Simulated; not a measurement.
input.yaml

```yaml
crystal:
  lattice:
    - [14.0, 0.0, 0.0]
    - [0.0, 14.4, 0.0]
    - [0.0, 0.0, 14.8]
  atoms:
    - { symbol: Fe, position: [0.5, 0.5, 0.5], spin: 4.0 }
  symmetry: { detect: false, time_reversal: true }
hamiltonian:
  xc: pbe
  pseudopotentials:
    kind: paw
    paw:
      Fe: "pseudopotentials/Fe.paw"
basis:
  ecutwfc: 420
  fft_grid_basis: typed
kpoints:
  mp_grid: { grid: [1, 1, 1], shift: [0, 0, 0] }
magnetization:
  spin_polarized: true
scf:
  occupations: { method: fermi_dirac, width: 0.01 }
```

Terminal output

```
Engine: dft, x86_64-unknown-linux-gnu
Pseudopotentials: kind: paw
Pseudopotential: Fe, paw, valence charge 16, recommended cutoff 420 eV (normal) 
Functional definition: PBE
  parameter kappa = 0.804
  parameter beta = 0.06672455060314922
  exchange = pbe_x(kappa = kappa, mu = beta*pi^2/3)
  correlation = pbe_c(beta = beta)
Crystal: 1 atoms, lattice volume = 2983.680 Å³
Basis set: ecut = 420 eV, 58327 PW (Γ)
Bands: 14, of which v1, the nominal top of the filled ones, is band 8 counted from 1 (7 counted from 0)
Symmetry: 1 space group operations
k-points: 1
Non-local potential: Fe, projectors of the file, l = 0: 3, l = 1: 2, l = 2: 3, l = 3: 1
PAW form: soft (Blöchl's): semilocal exchange-correlation on the pseudo side does not see the compensation charge
PAW one-centre angular grid: Fe, 590 points (default); XC on 64 Gauss nodes
Initial density: superposition of atomic densities (neutral atoms: chi_scale 0, normalization atom)
Starting moments: Σ|m| = 4 μB on 1 of 1 site
Initial wavefunctions: pseudopotential atomic-orbital guess
Functional: x = pbe(κ = 0.804, μ = 0.2195149727645171), c = pbe(β = 0.06672455060314922)
SCF iter   1: F=—  HF=-4475.095000 eV  |F-HF|=—  |Δ(HF+E_count)|=         —  Δρ=2.86e-3 (↑2.16e-3 ↓2.86e-3)  dr2=6.60e-1  dr2_m=6.92e-3  M=4.000 μB ∫|m|=4.042 μB  β_m=0.30  ethr=3.10e-3  ⟨swp⟩=7.5  Hψ=206  notcnv=0
Mixer restart at iter 1: flushing history
SCF iter   2: F=—  HF=-4475.152196 eV  |F-HF|=—  |Δ(HF+E_count)|=   5.72e-2  Δρ=1.11e-3 (↑3.76e-4 ↓1.11e-3)  dr2=2.78e-2  dr2_m=4.61e-3  M=4.000 μB ∫|m|=4.071 μB  β_m=0.27  ethr=3.10e-3  ⟨swp⟩=3.5  Hψ=76  notcnv=0
spin=Collinear: Resta preconditioning applied to the charge; magnetization (m = ρ↑ − ρ↓) channel mixes plain (no charge-response kernel on spin).
SCF iter   3: F=—  HF=-4475.589112 eV  |F-HF|=—  |Δ(HF+E_count)|=         —  Δρ=4.34e-3 (↑2.04e-4 ↓4.34e-3)  dr2=8.25e-2  dr2_m=1.30e-1  M=4.000 μB ∫|m|=4.068 μB  β_m=1.00  ethr=1.74e-4  ⟨swp⟩=3.0  Hψ=58  notcnv=0  κ⁻¹=1.0e0(r=1)
SCF iter   4: F=—  HF=-4475.409937 eV  |F-HF|=—  |Δ(HF+E_count)|=   1.79e-1  Δρ=3.05e-3 (↑1.98e-4 ↓3.05e-3)  dr2=2.67e-1  dr2_m=5.98e-2  M=4.000 μB ∫|m|=4.046 μB  β_m=0.27  ethr=3.13e-4  ⟨swp⟩=3.0  Hψ=61  notcnv=0
SCF iter   5: F=—  HF=-4475.453462 eV  |F-HF|=—  |Δ(HF+E_count)|=   4.35e-2  Δρ=1.26e-3 (↑8.77e-4 ↓1.26e-3)  dr2=1.13e-2  dr2_m=2.99e-2  M=4.000 μB ∫|m|=4.049 μB  β_m=0.64  ethr=3.13e-4  ⟨swp⟩=3.0  Hψ=79  notcnv=0  defer=1
SCF iter   6: F=—  HF=-4475.485897 eV  |F-HF|=—  |Δ(HF+E_count)|=   3.24e-2  Δρ=1.48e-3 (↑2.36e-4 ↓1.48e-3)  dr2=4.82e-2  dr2_m=1.90e-2  M=4.000 μB ∫|m|=4.049 μB  β_m=0.51  ethr=7.08e-5  ⟨swp⟩=4.0  Hψ=60  notcnv=0  defer=1
SCF iter   7: F=—  HF=-4475.518318 eV  |F-HF|=—  |Δ(HF+E_count)|=   3.24e-2  Δρ=9.08e-4 (↑3.10e-4 ↓9.08e-4)  dr2=9.75e-3  dr2_m=8.61e-3  M=4.000 μB ∫|m|=4.049 μB  β_m=0.81  ethr=7.08e-5  ⟨swp⟩=4.5  Hψ=77  notcnv=0  defer=1
SCF iter   8: F=—  HF=-4475.538584 eV  |F-HF|=—  |Δ(HF+E_count)|=   2.03e-2  Δρ=1.16e-3 (↑7.83e-5 ↓1.16e-3)  dr2=7.25e-3  dr2_m=1.00e-2  M=4.000 μB ∫|m|=4.050 μB  β_m=0.91  ethr=6.10e-5  ⟨swp⟩=4.5  Hψ=72  notcnv=0  defer=1
SCF iter   9: F=-4475.553487 eV  HF=-4475.546442 eV  |F-HF|=7.04e-3  |Δ(HF+E_count)|=   7.86e-3  Δρ=8.27e-4 (↑2.14e-4 ↓8.27e-4)  dr2=7.12e-3  dr2_m=5.31e-3  M=4.000 μB ∫|m|=4.050 μB  β_m=0.11  ethr=4.53e-5  ⟨swp⟩=4.0  Hψ=69  notcnv=0  defer=1
SCF iter  10: F=-4475.559121 eV  HF=-4475.547747 eV  |F-HF|=1.14e-2  |Δ(HF+E_count)|=   1.30e-3  Δρ=6.77e-4 (↑2.60e-4 ↓6.77e-4)  dr2=4.47e-3  dr2_m=4.52e-3  M=4.000 μB ∫|m|=4.054 μB  β_m=0.22  ethr=4.45e-5  ⟨swp⟩=3.0  Hψ=54  notcnv=0  defer=1
SCF iter  11: F=-4475.568582 eV  HF=-4475.550487 eV  |F-HF|=1.81e-2  |Δ(HF+E_count)|=   2.74e-3  Δρ=8.54e-4 (↑2.16e-4 ↓8.54e-4)  dr2=6.46e-3  dr2_m=6.05e-3  M=4.000 μB ∫|m|=4.066 μB  β_m=0.43  ethr=2.79e-5  ⟨swp⟩=3.5  Hψ=67  notcnv=0  defer=1
SCF iter  12: F=-4475.570438 eV  HF=-4475.566013 eV  |F-HF|=4.42e-3  |Δ(HF+E_count)|=   1.55e-2  Δρ=4.37e-4 (↑6.37e-5 ↓4.37e-4)  dr2=4.20e-3  dr2_m=1.69e-3  M=4.000 μB ∫|m|=4.063 μB  β_m=0.54  ethr=2.79e-5  ⟨swp⟩=3.5  Hψ=70  notcnv=0  defer=1
SCF iter  13: F=-4475.571416 eV  HF=-4475.570315 eV  |F-HF|=1.10e-3  |Δ(HF+E_count)|=   4.30e-3  Δρ=2.12e-4 (↑2.82e-5 ↓2.12e-4)  dr2=8.64e-4  dr2_m=3.89e-4  M=4.000 μB ∫|m|=4.065 μB  β_m=0.77  ethr=2.63e-5  ⟨swp⟩=2.5  Hψ=46  notcnv=0  defer=1
SCF iter  14: F=-4475.570837 eV  HF=-4475.568573 eV  |F-HF|=2.26e-3  |Δ(HF+E_count)|=   1.74e-3  Δρ=5.02e-4 (↑7.26e-6 ↓5.02e-4)  dr2=3.05e-3  dr2_m=1.76e-3  M=4.000 μB ∫|m|=4.064 μB  β_m=0.88  ethr=5.40e-6  ⟨swp⟩=4.0  Hψ=58  notcnv=0  defer=1  recentre
SCF iter  15: F=-4475.571215 eV  HF=-4475.570010 eV  |F-HF|=1.21e-3  |Δ(HF+E_count)|=   1.44e-3  Δρ=3.67e-4 (↑7.92e-6 ↓3.67e-4)  dr2=1.74e-3  dr2_m=9.34e-4  M=4.000 μB ∫|m|=4.065 μB  β_m=0.94  ethr=5.40e-6  ⟨swp⟩=2.0  Hψ=43  notcnv=0  defer=1
SCF iter  16: F=-4475.571545 eV  HF=-4475.571274 eV  |F-HF|=2.71e-4  |Δ(HF+E_count)|=   1.26e-3  Δρ=1.90e-4 (↑4.61e-6 ↓1.90e-4)  dr2=5.79e-4  dr2_m=2.44e-4  M=4.000 μB ∫|m|=4.066 μB  β_m=0.97  ethr=5.40e-6  ⟨swp⟩=3.0  Hψ=52  notcnv=0  defer=1
SCF iter  17: F=-4475.571747 eV  HF=-4475.571743 eV  |F-HF|=4.25e-6  |Δ(HF+E_count)|=   4.69e-4  Δρ=3.81e-5 (↑4.98e-6 ↓3.81e-5)  dr2=2.10e-5  dr2_m=9.78e-6  M=4.000 μB ∫|m|=4.067 μB  β_m=0.85  ethr=3.62e-6  ⟨swp⟩=2.5  Hψ=53  notcnv=0  defer=1
SCF iter  18: F=-4475.571753 eV  HF=-4475.571751 eV  |F-HF|=2.51e-6  |Δ(HF+E_count)|=   7.65e-6  Δρ=2.89e-5 (↑7.06e-6 ↓2.89e-5)  dr2=1.13e-5  dr2_m=5.62e-6  M=4.000 μB ∫|m|=4.067 μB  β_m=0.65  ethr=1.31e-7  ⟨swp⟩=2.5  Hψ=56  notcnv=0  defer=1
SCF iter  19: F=-4475.571757 eV  HF=-4475.571757 eV  |F-HF|=1.35e-7  |Δ(HF+E_count)|=   6.70e-6  Δρ=3.37e-6 (↑1.15e-6 ↓3.37e-6)  dr2=3.14e-7  dr2_m=5.79e-8  M=4.000 μB ∫|m|=4.067 μB  β_m=0.64  ethr=7.08e-8  ⟨swp⟩=2.0  Hψ=50  notcnv=0  defer=1
SCF iter  20: F=-4475.571757 eV  HF=-4475.571757 eV  |F-HF|=4.99e-9  |Δ(HF+E_count)|=   9.77e-8  Δρ=6.71e-7 (↑2.59e-7 ↓6.71e-7)  dr2=8.55e-9  dr2_m=3.63e-9  M=4.000 μB ∫|m|=4.067 μB  β_m=0.78  ethr=1.96e-9  ⟨swp⟩=2.0  Hψ=43  notcnv=0  defer=1
SCF iter  21: F=-4475.571757 eV  HF=-4475.571757 eV  |F-HF|=1.71e-8  |Δ(HF+E_count)|=   1.44e-8  Δρ=1.07e-6 (↑7.56e-8 ↓1.07e-6)  dr2=2.56e-8  dr2_m=7.55e-9  M=4.000 μB ∫|m|=4.067 μB  ethr=5.34e-11  ⟨swp⟩=1.0  Hψ=78  notcnv=0
SCF 1 converged in 21 iterations: F = -4475.571757 eV  dr2 = 2.56e-8
iteration 21: the least curvature of the free energy that was read at this close is 0.001 (0.051 in the run's own bands): near zero (its residual is 0.004), and the free energy falls along no way that was tried (none was if the reading's last walks met no value under 0.05)
at 1 of the mixer's solves, the last at iteration 8, it left a direction of its history that read negative out of its fit and stepped the other way along it
SCF converged after 21 iterations
Magnetization: 4.0000 μB (10.0000 up, 6.0000 down)
Absolute magnetization: 4.0668 μB (∫|ρ↑−ρ↓|, with the PAW one-centre terms)
Spin contamination: 0.0109 ħ² per cell (⟨S²⟩ above its minimum at these occupations)
Per-site moments (μB) at R_I (Å): [(4.000037367715469, 5.775)]
Free energy (F): -4475.571757 eV
Harris-Foulkes:  -4475.571757 eV  (|F-HF|=1.71e-8)
Internal energy: -4475.571756 eV  (E = F + TS)
E sigma→0 (E₀):  -4475.571757 eV
Entropy (-TS):   -0.000001 eV (-0.001 meV/atom)
Fermi energy:    -3.830893 eV
--- Per-component energies (eV) ---
  E_band       = -571.682132
  E_kinetic    = 340.925036
  E_local      = -5712.726368  (includes V_loc(G=0)·N_el)
  E_nonlocal   = 234.500869
  E_hartree    = 2511.658625
  E_xc         = -110.435264
  E_vxc        = -141.510690  (∫ρ·V_xc dr)
  E_paw        = -1376.521871  (= ΣΔE_a)
  E_vpaw       = -316.175941  (= ΣTr[D̂ρ^β])
  E_aug_tail   = 0.000861  (compensation charges beyond the density's cutoff)
  E_ewald      = -362.973644
  E_smearing   = -0.000001  (= −TS)
  E_closure    = 0.000000  (closes the sum)
  Σ components = -4475.571757   (vs F -4475.571757, Δ=0.00e0)
--- Band table (eV) ---
  k-point 0 ↑: bands = ["-92.9325", "-59.6046", "-58.7172", "-58.7170", "-7.1569", "-7.1569", "-6.8874", "-6.7182", "-5.7180", "-5.0416", "-1.4396", "-1.0538", "-1.0519", "-0.1045"]
  k-point 0 ↓: bands = ["-89.1342", "-55.6096", "-55.1098", "-55.1097", "-4.1109", "-3.9576", "-3.7042", "-3.1817", "-3.1816", "-2.7530", "-0.7355", "-0.7313", "-0.4320", "-0.0652"]
```

Time and hardware: the run behind this took 33 s on 2 threads (processor not recorded). The program was a development build.
